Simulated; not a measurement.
Method: DFT PBE, scalar-relativistic, plane waves, PAW. Settings: cutoff 420 eV, Γ-centred meshes spaced at most about 0.3 Å⁻¹, and about 0.25 Å⁻¹ or finer for metals (2π included), Gaussian smearing. Spin is collinear.

These are static total energies at zero pressure.

Two forms of RuAuCl₄ were relaxed alike.

A. (opposed moments near 0.4 μB on the magnetic atoms; signs in the order of the file + 0 0 − 0 0 0 0 0 0 0 0)

```xyz
12
Lattice="6.6018 0.0000 0.0000 0.0000 3.6985 0.0000 -3.2463 0.0000 12.7983" Properties=species:S:1:pos:R:3 pbc="T T T"
Ru    3.3009    1.8493    0.0000
Au   -2.4347    0.0000    9.5987
Au   -0.8116    0.0000    3.1996
Ru    1.6778    1.8493    6.3992
Cl   -1.3945    1.8493   10.9358
Cl    4.7500    1.8493    1.8625
Cl    1.2722    0.0000   11.8510
Cl    2.0834    0.0000    0.9473
Cl    0.2287    1.8493    4.5366
Cl    3.1269    1.8493    8.2617
Cl    2.8953    0.0000    5.4519
Cl    0.4602    0.0000    7.3464
```

B. (parallel moments up to 0.4 μB)

```xyz
6
Lattice="3.6759 0.0000 0.0000 -1.8380 3.1834 0.0000 0.0000 0.0000 12.5693" Properties=species:S:1:pos:R:3 pbc="T T T"
Ru    0.0000    0.0000    0.0000
Au    0.0000    0.0000    6.2847
Cl    0.0000    2.1223    1.1784
Cl    1.8380    1.0611   11.3909
Cl    0.0000    2.1223    7.8326
Cl    1.8380    1.0611    4.7368
```

Task: Which is lower in energy, and by how much?

Result: A is lower, by 159 meV/atom. A has space group Cmmm (No. 65), 26.0 Å³/atom and no gap on its mesh; B has Ru and Au ordered on cadmium iodide sites, space group P-3m1 (No. 164), 24.5 Å³/atom and no gap. Counting Cl atoms around Au and Ru (those within 1.25 times the shortest such distance or 1.15 times the sum of covalent radii), A has Ru 6, Au 4 and B has Ru 6, Au 6. Their magnetic states differ too, which can make part of the margin. Both come from invented guesses. The lowest form computed isn't among them: it has space group P-1 (No. 2), 29.6 Å³/atom and lies 106 meV/atom below the best shown.

Weakly bound directions are ill-defined at this level, which has no dispersion term (Cmmm, P-3m1), and this can change margins and order among such cells. These runs have no spin–orbit coupling, which can matter for Au. Another magnetic order may lie lower. Cells relaxed within their symmetry can be saddle points. Some structure types and database cells were kept out of the candidates from the start, so a known form may be missing.
